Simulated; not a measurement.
A trial cell of YTlInC6N6, before relaxation:

Space group F-43m (No. 216). a = 10.762 Å, b = 10.762 Å, c = 10.762 Å, α = 90.00°, β = 90.00°, γ = 90.00°
```tsv
atom	site	symmetry	x	y	z
Y	4b	-43m	0.5000	0.0000	0.0000
Tl	4c	-43m	0.2500	0.2500	0.2500
In	4a	-43m	0.0000	0.0000	0.0000
C	24f	2.mm	0.1859	0.0000	0.0000
N	24f	2.mm	0.2946	0.0000	0.0000
```

These are results of an electronic-structure code, DFT PBE, scalar-relativistic, plane waves, PAW, not measurements. Cutoff 420 eV, Gaussian smearing, Γ-centred meshes. Cell and atoms relax first on a coarse mesh and then on a finer one. In between, the cell is made exact in the group found at 0.06 Å. In metals the finer mesh still leaves noise of several meV/atom or more. The steps can't lower the symmetry of their start. No spin polarisation.

A guess keeps its type if space group and coordination stay and the shape of the cell changes little (axis ratios within about 15 %, angles within 6°); the volume may change.

**Question.** Does it keep its structure type, or change into something else?

**Answer.** It keeps its type. The symmetry stays F-43m (No. 216). The volume per atom grows by 29.6 %, from 20.8 to 26.9 Å³. The shortest distance stays 1.17 Å (C–N). Counting neighbours within 15 % of an atom's shortest distance, the start has C 1, In 6, N 1, Tl 24, Y 6 and the end C 1, In 6, N 1, Tl 24, Y 6.

Energies over the elements count from the elements' standard structures at the same level (N₂ as a molecule), with no fitted energy shifts.

**Question.** At what energy does it end?

**Answer.** +0.20 eV/atom. The separate elements lie lower, so it is unstable against them.

The last run used a 6×6×6 mesh for its 15-atom cell and Gaussian smearing of 0.10 eV. These runs have no spin–orbit coupling, which can matter for Tl. Tl stands nearly free of neighbours here, and without spin polarisation the energy of such atoms comes out too high. The cell is a metal run without spin; a magnetic state may lie lower. The reference form of C is held partly by dispersion forces, which this level lacks. A structure relaxed within its symmetry needn't be a true minimum.

Wall time of the runs with 15 atoms in the input, where recorded: PBE single point, 13 s; PBE cell relaxation (2 runs), 2.1 to 2.6 min each. They ran on one thread of Intel Xeon Platinum 8259CL (Skylake/Cascade Lake). Launch command: `dft run input.yaml --threads 1 --pin off --max-ram 2560MiB --backend cpu --events-out ev --progress --plain --runs-dir out`. The times give a sense of scale, and aren't a controlled comparison. The hosts were shared, so the times are rough. The program was a development build.
